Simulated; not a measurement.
**LaSb: relaxation of cell and atoms**

These are results of DFT, PBE, PAW with the program's default frozen-core files, scalar-relativistic, not measurements.

Command: `dft run input.yaml --threads 1 --pin off --max-ram 2048MiB --backend cpu --events-out ev --progress --plain --runs-dir out` The run took about 16 s on 1 thread of a shared machine.

```yaml
crystal:
  lattice:
    - [0.0, 3.185456198, 3.185456198]
    - [3.185456198, 0.0, 3.185456198]
    - [3.185456198, 3.185456198, 0.0]
  atoms:
    - { symbol: La, position: [0.0, 0.0, 0.0] }
    - { symbol: Sb, position: [0.5, 0.5, 0.5] }
kpoints:
  mp_grid: { grid: [11, 11, 11] }
scf:
  occupations: { method: fermi_dirac, width: 0.03 }
hamiltonian:
  xc: pbe
  pseudopotentials: { kind: paw }
output:
  forces: true
  stress: true
  write_density: true
  write_potential: true
  elf: true
  volumetric_format: npy
relax:
  f_tol: 0.005
  max_steps: 80
  cell: {}
```

Spin–orbit coupling is left out, though it moves levels of the heavy atoms by tenths of an eV or more.

The cell is built from the rocksalt type as a first guess.

The cutoff is 420 eV; energies and pressures of the walk include the program's estimate of the Pulay term.

Each frame lists the cell vectors (Å), then Cartesian positions (Å); symmetry keeps all forces zero. Free energies count from the first step, -12737.0544 eV.

The walk took 5 evaluations in all; steps that aren't listed are left out.

Step 1: E = 0.0 meV, P = 5.10 GPa

```
cell 0.0000 3.1855 3.1855 3.1855 0.0000 3.1855 3.1855 3.1855 0.0000
La    0.0000    0.0000    0.0000
Sb    3.1855    3.1855    3.1855
```

Step 2:

```
cell 0.0000 3.3407 3.3407 3.3407 0.0000 3.3407 3.3407 3.3407 0.0000
La    0.0000    0.0000    0.0000
Sb    3.3407    3.3407    3.3407
```

Step 3: E = -81.5 meV, P = -0.38 GPa

```
cell 0.0000 3.2828 3.2828 3.2828 0.0000 3.2828 3.2828 3.2828 0.0000
La    0.0000    0.0000    0.0000
Sb    3.2828    3.2828    3.2828
```

Task: Give the energy, pressure of step 2.

Result: E = -42.5 meV, P = -2.76 GPa
```
La    0.0000    0.0000    0.0000
Sb    3.3407    3.3407    3.3407
```

Task: How does the relaxation end?

Result: It converges, with a = 6.551 Å, b = 6.551 Å, c = 6.551 Å, α = 90.00°, β = 90.00°, γ = 90.00° (conventional cell, space group Fm-3m). The last solve (on a basis chosen afresh for the final cell, so its energy is not quite comparable) gives E = -82.7 meV, P = -0.03 GPa:
```
cell 0.0000 3.2753 3.2753 3.2753 0.0000 3.2753 3.2753 3.2753 0.0000
La    0.0000    0.0000    0.0000
Sb    3.2753    3.2753    3.2753
```
